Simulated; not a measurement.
This log comes from an electronic-structure code, run on an ordered 8-atom cell of B4Sb3As on the zincblende lattice (R3m). The geometry is the r2SCAN minimum.

The cell given to it:
```
CELL_PARAMETERS angstrom
1.81855 1.04994 11.87330
-1.81855 1.04994 11.87330
0.00000 -2.09989 11.87330
ATOMIC_POSITIONS crystal
As 0.99898 0.99898 0.99898
Sb 0.74806 0.74806 0.74806
Sb 0.50022 0.50022 0.50022
Sb 0.25236 0.25236 0.25236
B 0.68404 0.68404 0.68404
B 0.43657 0.43657 0.43657
B 0.18875 0.18875 0.18875
B 0.94101 0.94101 0.94101
```

Abridged output:
```
scf.n_extra_bands = 6 over 36 filled bands (N_el = 72.0): the run solves 42 bands
Functional definition: PBE
Crystal: 8 atoms, lattice volume = 136.024 Å³
Basis set: ecut = 420 eV, 2607 PW (Γ), FFT grids on a1−a2, a2, −a2+a3
Symmetry: 6 space group operations
Space group: R3m (ITA 160)
k-points: 65 of 512 (time reversal used)
preconditioner: auto → Resta (q_TF=auto, 2.454 Å⁻¹)  ε∞=5.1  [insulator: Δε(μ)=0.780 eV  σ=0.020 eV  ℏωp=18.0 eV]
SCF 1 converged in 8 iterations: F = -24930.742532 eV  dr2 = 1.10e-8
NSCF: frozen V_eff on 73 k-points
Free energy (F): -24930.742532 eV
Fermi energy:    11.062774 eV
--- Forces (eV/Å), atoms counted from 1 ---
  atom   1  As      0.00000      0.00000      0.07339
  atom   2  Sb      0.00000      0.00000    -0.02383
  atom   3  Sb      0.00000      0.00000    -0.01682
  atom   4  Sb      0.00000      0.00000    -0.02234
  atom   5  B       0.00000      0.00000    -0.03682
  atom   6  B       0.00000      0.00000      0.01840
  atom   7  B       0.00000      0.00000      0.01608
  atom   8  B       0.00000      0.00000    -0.00807
--- Stress (GPa, compression-positive) ---
        1.506085       0.000000       0.000000
        0.000000       1.506085       0.000000
        0.000000       0.000000       1.536740
  P = ⅓ Tr σ = 1.5163 GPa (15.163 kbar)
--- Band table (eV; the first three rows and the last of 65) ---
  k-point 0: bands = […, 9.5200, 9.7984, 9.7984, 10.5144, 10.7008, 10.7008, 11.5896, 13.0708, 13.2605, 13.5223, …]
  k-point 1: bands = […, 8.8957, 8.9246, 9.1452, 9.7462, 10.2011, 10.2424, 12.4276, 13.3778, 13.5240, 13.7781, …]
  k-point 2: bands = […, 7.5433, 7.8181, 8.1103, 9.1886, 9.4250, 9.5253, 11.9272, 12.6069, 13.2536, 13.7067, …]
  k-point 64: bands = […, 9.3527, 9.3527, 10.1891, 10.1891, 10.4149, 10.4149, 11.6258, 13.0174, 13.4232, 13.5920, …]
```

**Question.** Which of these blocks stood in the input: relax, gw, phonons, dielectric, magnetization (spin_orbit)?

**Answer.** None of them. A single point prints forces and stress when the output block asks for them.

**Question.** Which k mesh was typed?

**Answer.** 8×8×8, Γ-centred.

**Question.** How were the bands filled?

**Answer.** With smearing of width σ = 0.02 eV (Fermi-Dirac in this run).

Run as `dft run input.yaml --threads 4 --pin off --max-ram 6451MiB --backend cpu --events-out ev --progress --plain --runs-dir out`. Wall time 22 s on 4 threads of Arm Neoverse V1, with other jobs on the host; peak host memory 0.7 GiB.

No spin polarisation. The prototype was imposed, so other structures may be more stable.

No spin-orbit coupling is included; it can move band edges with weight on the heavy atoms by tenths of an eV.
